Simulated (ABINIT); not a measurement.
**CoP: single point with PBE**

CoP:

```
CELL_PARAMETERS angstrom
2.73911 0.00000 0.00000
0.00000 2.73911 0.00000
0.00000 0.00000 2.96042
ATOMIC_POSITIONS crystal
Co 0.00000 0.00000 0.00000
P 0.50000 0.50000 0.50000
```

The cell was built by a generator and needn't be a form met in nature.

* Program: ABINIT 10.8.3 (patched build)
* Task: single point
* Functional: PBE
* Potentials or basis: JTH PAW PBE v2.0
* Cutoff: 707 eV
* k mesh: 10 × 10 × 9
* Occupations: fermi-dirac, width 0.05 eV
* Spin: collinear spin, ferromagnetic start
* Starting moments: [2.0, 0.0] μB

| Quantity | Value |
| --- | --- |
| Pressure | 0.1 GPa |
| Band gap on the k mesh | none (metal or under the smearing width) |
| Net moment | 0.41 μB per cell |
| Site moments | Co +0.43; P +0.00 μB |
| Valence electrons inside the program's atomic spheres | Co 15.65; P 1.55 |

Stress tensor (GPa, compression positive):
```
0.15 0.00 0.00
0.00 0.15 0.00
0.00 0.00 0.02
```

Levels at points of the mesh, in eV from the Fermi level:
Spin up:
| k point | band 8 | band 9 | band 10 | band 11 | band 12 | band 13 | band 14 | band 15 |
| --- | --- | --- | --- | --- | --- | --- | --- | --- |
| (0.00, 0.00, 0.00) | -1.46 | -1.46 | -1.21 | -0.87 | 1.32 | 1.32 | 6.28 | 7.15 |
| (0.50, 0.00, 0.00) | -2.96 | -2.64 | -1.27 | -0.48 | 4.26 | 5.26 | 6.06 | 7.46 |
| (0.50, 0.50, 0.00) | -3.68 | -2.44 | -2.44 | -0.76 | -0.12 | 2.23 | 3.14 | 11.49 |
Spin down:
| k point | band 7 | band 8 | band 9 | band 10 | band 11 | band 12 | band 13 | band 14 | band 15 | band 16 |
| --- | --- | --- | --- | --- | --- | --- | --- | --- | --- | --- |
| (0.00, 0.00, 0.00) | -3.26 | -1.12 | -1.12 | -0.94 | -0.89 | 1.33 | 1.33 | 6.43 | 7.34 | 8.82 |
| (0.50, 0.00, 0.00) | -3.35 | -2.51 | -2.43 | -0.92 | 0.17 | 4.39 | 5.34 | 6.05 | 7.46 | 9.42 |
| (0.50, 0.50, 0.00) | -6.18 | -3.46 | -2.14 | -2.14 | 0.01 | 0.12 | 2.51 | 3.12 | 11.51 | 12.42 |

Run time: 2.2 min on 1 thread of Arm Neoverse V1, with other jobs on the host, peak memory 0.19 GiB.

Caveat: a cell with one magnetic atom can't hold antiferromagnetic order, which such compounds often take.
